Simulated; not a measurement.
Theory: DFT PBE, scalar-relativistic, plane waves, PAW. Cutoff 420 eV, Γ-centred meshes of about 0.25 Å⁻¹ or finer for metals and 0.3 Å⁻¹ for insulators (2π included), Gaussian smearing. No spin polarisation.

Structures of Ag3BiAs, relaxed with PBE:

A. Space group P-42_1m (No. 113), tetragonal, a = 6.531 Å, c = 5.330 Å. Ag on a site of symmetry m has 2 As at 2.69 Å, 3 Ag at 2.90–3.00 Å and 3 Bi at 3.01–3.16 Å; Ag on a site of symmetry -4 has 2 As at 2.67 Å, 4 Ag at 2.90 Å and 4 Bi at 3.43 Å; around Bi lie 6 Ag at 3.01–3.16 Å, 4 Ag at 3.43 Å and 4 As at 3.64 Å; As has 6 Ag at 2.67–2.69 Å and 4 Bi at 3.64 Å.

B. Space group I4mm (No. 107), tetragonal, a = 4.453 Å, c = 11.774 Å. Around Ag on a site of symmetry 2mm lie 2 As at 2.62 Å, 2 Ag at 2.92 Å, 2 Bi at 3.06 Å and 4 Ag at 3.15 Å; around Ag on a site of symmetry 4mm lie 1 As at 2.62 Å, 4 Ag at 2.92 Å and 4 Bi at 3.16 Å; Bi is surrounded by 8 Ag at 3.06–3.16 Å and 1 As at 3.47 Å; around As lie 5 Ag at 2.62 Å and 1 Bi at 3.47 Å.

With PBE the energies per atom relative to A are: B −49 meV.

Question: What do the differences become with r2SCAN (500 eV) at these PBE geometries?

Answer: The order stays B < A.

```csv
cell,group,"coarse PBE screen (meV/atom, to 10)","PBE, fine mesh (meV/atom)",r2SCAN at the PBE cell (meV/atom),r2SCAN pressure (GPa),gap PBE (eV),gap r2SCAN (eV)
A,P-42_1m,0,0,0,-1.8,0.00,0.00
B,I4mm,-30,-49,-58,-1.9,0.00,0.00
```

Energies count from A, gaps are read on the mesh, and pressure is positive in compression.

Even the lowest cell shown lies +0.11 eV/atom against the elements' standard structures at this level. These runs have no spin–orbit coupling, which can matter for Bi. With atoms moved at random, B ended within 5 meV/atom of its own energy, in a cell of lower symmetry. With atoms moved at random, A came back.

Wall time of the runs, where recorded: r2SCAN single point (2 runs, 5 to 10 atoms), 32 to 42 s each on one thread; PBE cell relaxation (2 runs, 5 to 10 atoms), 91 s to 1.8 min each on one thread; PBE phonon run, 19 min on 3 threads. They ran on AMD EPYC 9R45 (Zen 5). Launch command of the longest: `dft run input.yaml --threads 3 --pin off --max-ram 7680MiB --backend cpu --events-out ev --progress --plain --runs-dir out`. The times give a sense of scale, and aren't a controlled comparison. The hosts were shared, and the program was a development build.
